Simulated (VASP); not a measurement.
Input of a VASP 6.6.1 run:

Contents of INCAR:

```
PREC     = Accurate       # precision mode
ENCUT    = 520            # plane-wave cutoff, eV
EDIFF    = 1E-7           # SCF threshold, eV
ISMEAR   = 0              # smearing method
SIGMA    = 0.1            # smearing width, eV
LREAL    = False          # projectors in reciprocal space
LASPH    = True           # aspherical terms in the spheres
NELM     = 80             # most SCF steps
ALGO     = Fast           # electronic algorithm
ISIF     = 2              # what is computed and relaxed
LWAVE    = False          # write WAVECAR
LCHARG   = True           # write CHGCAR
LDIPOL   = True         
IDIPOL   = 3            
DIPOL    = 0.5 0.5 0.500
GGA      = PE             # functional
LELF     = True           # ELF
LVHAR    = True         
LVACPOTAV= True         
NBANDS   = 44             # bands
```

KPOINTS

```
Automatic mesh
0
Gamma
  16 16 1
```

The input POSCAR:

```
Pt
1.0
    2.7746870094      0.0000000000      0.0000000000
    1.3873435047      2.4029494377      0.0000000000
    0.0000000000      0.0000000000     28.5931347378
Pt
7
Direct
    0.0000000000      0.0000000000      0.2559121661
    0.3333333333      0.3333333333      0.3379329995
    0.6666666667      0.6666666667      0.4189836085
    0.0000000000      0.0000000000      0.4999999992
    0.3333333333      0.3333333333      0.5810163902
    0.6666666667      0.6666666667      0.6620670003
    0.0000000000      0.0000000000      0.7440878362
```

Potentials or basis: VASP PAW PBE potentials, release 64 (Pt).

Launch:

```console
$ cat potpaw_PBE.64/Pt/POTCAR > POTCAR
$ mpirun -np 1 vasp_std > vasp.out
```

Question: Estimate the work function of the lower face.

Answer: 5.71 eV.

Question: What does it give for the largest force?

Answer: 0.023 eV/Å.

Forces on the atoms (eV/Å):
```
Pt   0.000  0.000  0.023
Pt   0.000  0.000 -0.004
Pt   0.000  0.000 -0.002
Pt   0.000  0.000  0.000
Pt   0.000  0.000  0.002
Pt   0.000  0.000  0.004
Pt   0.000  0.000 -0.023
```

The run has no spin-orbit coupling, so splittings on Pt are missing.

The PBE single point behind this (7 atoms in its input) took 9 min (wall time) on one MPI rank of Intel Xeon Platinum 8488C (Sapphire Rapids). The host was shared with other jobs, which can slow a run.
